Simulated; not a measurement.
A relaxation computed with an electronic-structure code, from input to last step.

```yaml
crystal:
  lattice:
    - [1.8128508245, 1.0466499116, 2.340987096]
    - [-1.8128508245, 1.0466499116, 2.340987096]
    - [0.0, -2.093299823, 2.340987096]
  atoms:
    - { symbol: S, position: [0.0, 0.0, 0.0] }
basis:
  ecutwfc: 420
kpoints:
  mp_grid: { grid: [6, 6, 6] }
hamiltonian:
  xc: pbesol
scf:
  occupations: { method: gaussian, width: 0.1 }
  lower_state_search: "off"
output:
  forces: true
  stress: true
  eigenvalues: true
relax:
  adjacent_minimum: "off"
  f_tol: 0.04
  max_steps: 70
  cell: { stress_tol: 0.4 }
```

```bash
dft run input.yaml --threads 4 --pin off --max-ram 8192MiB --backend cpu --events-out ev --progress --plain --runs-dir out
```

All numbers below come from an electronic-structure code, DFT PBEsol, scalar-relativistic, plane waves, PAW.

Of 13 frames 10 are shown, positions in Å and forces in eV/Å; the SCF threshold varies from step to step. Steps run on the plane waves of an earlier cell, with a Pulay correction in the pressure. The basis is chosen afresh for the last frame, the zero of the energies, and at times for earlier ones too; energy and pressure step there, also at an unchanged geometry.

```xyz
1
Lattice="1.8129 1.0467 2.3410 -1.8129 1.0467 2.3410 0.0000 -2.0933 2.3410" Properties=species:S:1:pos:R:3:forces:R:3 pbc="T T T" step=1 free_energy_over_end_meV_per_atom=1243.66 pressure_GPa=-15.27
S     0.0000    0.0000    0.0000    0.0000    0.0000    0.0000
1
Lattice="1.7783 1.0267 2.2265 -1.7783 1.0267 2.2265 0.0000 -2.0534 2.2265" Properties=species:S:1:pos:R:3:forces:R:3 pbc="T T T" step=2 free_energy_over_end_meV_per_atom=972.95 pressure_GPa=-15.96
S     0.0000    0.0000    0.0000    0.0000    0.0000    0.0000
1
Lattice="1.7194 0.9927 1.9989 -1.7194 0.9927 1.9989 0.0000 -1.9854 1.9989" Properties=species:S:1:pos:R:3:forces:R:3 pbc="T T T" step=4 free_energy_over_end_meV_per_atom=467.65 pressure_GPa=-15.03
S     0.0000    0.0000    0.0000    0.0000    0.0000    0.0000
1
Lattice="1.6944 0.9783 1.8848 -1.6944 0.9783 1.8848 0.0000 -1.9566 1.8848" Properties=species:S:1:pos:R:3:forces:R:3 pbc="T T T" step=5 free_energy_over_end_meV_per_atom=262.03 pressure_GPa=-12.49
S     0.0000    0.0000    0.0000    0.0000    0.0000    0.0000
1
Lattice="1.6038 0.9260 1.8308 -1.6038 0.9260 1.8308 0.0000 -1.8519 1.8308" Properties=species:S:1:pos:R:3:forces:R:3 pbc="T T T" step=6 free_energy_over_end_meV_per_atom=143.79 pressure_GPa=-5.65
S     0.0000    0.0000    0.0000    0.0000    0.0000    0.0000
1
Lattice="1.6887 0.9750 1.5994 -1.6887 0.9750 1.5994 0.0000 -1.9500 1.5994" Properties=species:S:1:pos:R:3:forces:R:3 pbc="T T T" step=8 free_energy_over_end_meV_per_atom=34.54 pressure_GPa=0.85
S     0.0000    0.0000    0.0000    0.0000    0.0000    0.0000
1
Lattice="1.7151 0.9902 1.5685 -1.7151 0.9902 1.5685 0.0000 -1.9805 1.5685" Properties=species:S:1:pos:R:3:forces:R:3 pbc="T T T" step=9 free_energy_over_end_meV_per_atom=27.75 pressure_GPa=-0.11
S     0.0000    0.0000    0.0000    0.0000    0.0000    0.0000
1
Lattice="1.7641 1.0185 1.4916 -1.7641 1.0185 1.4916 0.0000 -2.0370 1.4916" Properties=species:S:1:pos:R:3:forces:R:3 pbc="T T T" step=10 free_energy_over_end_meV_per_atom=2.22 pressure_GPa=-0.29
S     0.0000    0.0000    0.0000    0.0000    0.0000    0.0000
1
Lattice="1.7876 1.0320 1.4491 -1.7876 1.0320 1.4491 0.0000 -2.0641 1.4491" Properties=species:S:1:pos:R:3:forces:R:3 pbc="T T T" step=12 free_energy_over_end_meV_per_atom=-0.24 pressure_GPa=-0.12
S     0.0000    0.0000    0.0000    0.0000    0.0000    0.0000
1
Lattice="1.7876 1.0320 1.4491 -1.7876 1.0320 1.4491 0.0000 -2.0641 1.4491" Properties=species:S:1:pos:R:3:forces:R:3 pbc="T T T" step=13 free_energy_over_end_meV_per_atom=0.00 pressure_GPa=-0.12
S     0.0000    0.0000    0.0000    0.0000    0.0000    0.0000
```

The start puts this composition into another compound's structure type, which needn't suit it. The cell shrinks from 26.7 to 16.0 Å³ an atom, so the end can be far from any stable crystal. At the end the space group is Pm-3m (tolerance 0.05 Å).

The k mesh is coarse.